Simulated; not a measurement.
In TlCl (CsCl type) the Tl atom of the primitive cell, with all its periodic images, is moved by 0.06 Å along [111].

```
CELL_PARAMETERS angstrom
3.90000 0.00000 0.00000
0.00000 3.90000 0.00000
0.00000 0.00000 3.90000
ATOMIC_POSITIONS crystal
Tl 0.00888 0.00888 0.00888
Cl 0.50000 0.50000 0.50000
```

Level of theory: development build, HSE06, plane waves, PAW datasets (earlier set, tuned by hand).

Cutoff 660 eV; exchange singularity: regularized; k-mesh 4×4×4 Γ-centred; Fermi–Dirac smearing of 0.05 eV; no spin polarisation; no spin–orbit coupling.

(1) What force results?

Results:

(1) The force on it along the displacement is 0.0003 eV/Å, a force constant of -0.01 eV/Å².

```json
{"atom": "Tl1", "Fx (eV/Å)": "0.0002", "Fy (eV/Å)": "0.0002", "Fz (eV/Å)": "0.0002"}
{"atom": "Cl2", "Fx (eV/Å)": "-0.0002", "Fy (eV/Å)": "-0.0002", "Fz (eV/Å)": "-0.0002"}
```

Where the force pushes the moved atom further off its site, the soft mode may be real or faked by the k-mesh. The k-mesh is modest, so these values aren't fully converged in k. Spin–orbit coupling is left out, which matters for 6p elements such as Tl, Pb and Bi.
